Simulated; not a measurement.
Mg in zincblende BN: two kinds of site compared

Calculated with an electronic-structure code (density functional theory, PAW, plane waves); no spin–orbit coupling unless a column names it. Supercells of about 65 atoms, the single k point (¼, ¼, ¼) without its symmetry partners; each charge state relaxed with PBEsol, HSE06 on those atoms; monopole and alignment terms included (assumed dielectric constant 7.1). The valence top and gap of the host come from its small cell on a dense mesh, with the band extrema sought between the mesh points, lined up by the mean potential; the HSE06 gap is 5.80 eV. E₀ is the formation energy against the elements with the Fermi level at the valence top. One formula unit forms from the elements with ΔH = -2.59 eV.

```csv
site,change in B atoms,change in N atoms,charge q,E₀ (eV),moment (μB),nearest atoms at the end (Å)
Mg started in the widest void,0,0,+2,7.47,0 (no spin),"B 1.81, B 1.81, B 1.81, B 1.81"
Mg started in the widest void,0,0,+1,11.32,1.0,"N 1.77, B 1.82, N 1.86, N 1.86"
Mg started in the widest void,0,0,0,15.85,0 (no spin),"N 1.76, B 1.84, N 1.85, N 1.85"
Mg started on a B site,-1,0,−1,8.35,0 (no spin),"N 1.81, N 1.81, N 1.81, N 1.82"
```

With Δμ(B) + Δμ(N) = ΔH, both Δμ ≤ 0, a state costs E = E₀ − ΣΔn·Δμ + q·E_F. The potential of Mg shifts all rows alike, so it doesn't bear on the site.

At the B-rich limit (Δμ(B) = 0.00, Δμ(N) = -2.59 eV) with the Fermi level at mid-gap (2.90 eV), which site wins among these states?

Mg started on a B site, q = −1: 5.45 eV; Mg started in the widest void, q = +2: 13.27 eV. The first lies 7.82 eV below the second.

At the N-rich limit (Δμ(B) = -2.59, Δμ(N) = 0.00 eV) with the Fermi level at mid-gap (2.90 eV), which site wins among these states?

Mg started on a B site, q = −1: 2.86 eV; Mg started in the widest void, q = +2: 13.27 eV. The first lies 10.41 eV below the second.

States whose charge sits in a host band, or whose spin is in doubt, are left out. One k point without its symmetry partners, a small cell and PBEsol atoms leave errors of several tenths of an eV. Sites or charges missing from the table could lie lower, so a margin could be narrower or wider.

With the Fermi level at mid-gap, Mg clearly favours the B site over the void at both chemical limits. Divalent Mg replacing trivalent B is one electron short, and the −1 state fills that hole. In the void, Mg instead gives up its two valence electrons, which costs more as the Fermi level rises. Size probably adds to the penalty: the shortest Mg–N distances are compressed for Mg at either site, but the void atom must also fit into a dense, stiff lattice without a host atom being removed. N-rich conditions widen the margin because they make B removal cheaper.

The preference is not independent of doping. Near the valence top under B-rich conditions, the +2 interstitial falls below the −1 substitutional state, which suggests that self-compensation could hinder p-type doping there. Even the favourable N-rich value of 2.86 eV implies a low equilibrium solubility at mid-gap. Without a neutral state for Mg on the B site, the acceptor level, and hence whether Mg could supply holes, remains undetermined.

Cost: 7 of the runs behind this (HSE06 single point; inputs of 2 to 65 atoms) took 5.6 s to 12 min of wall time each (median 52 s), on 7 to 8 threads of Arm Neoverse V2 (where recorded), plus one NVIDIA GB200 or GB300 GPU for 3 of the runs. Launch command of the longest: `dft run in.yaml --threads 8 --pin off --max-ram 118750MiB --runs-dir r --events-out ev --progress --plain --backend cuda --devices 0,`. Some machines were shared with other jobs. The program was a development build.
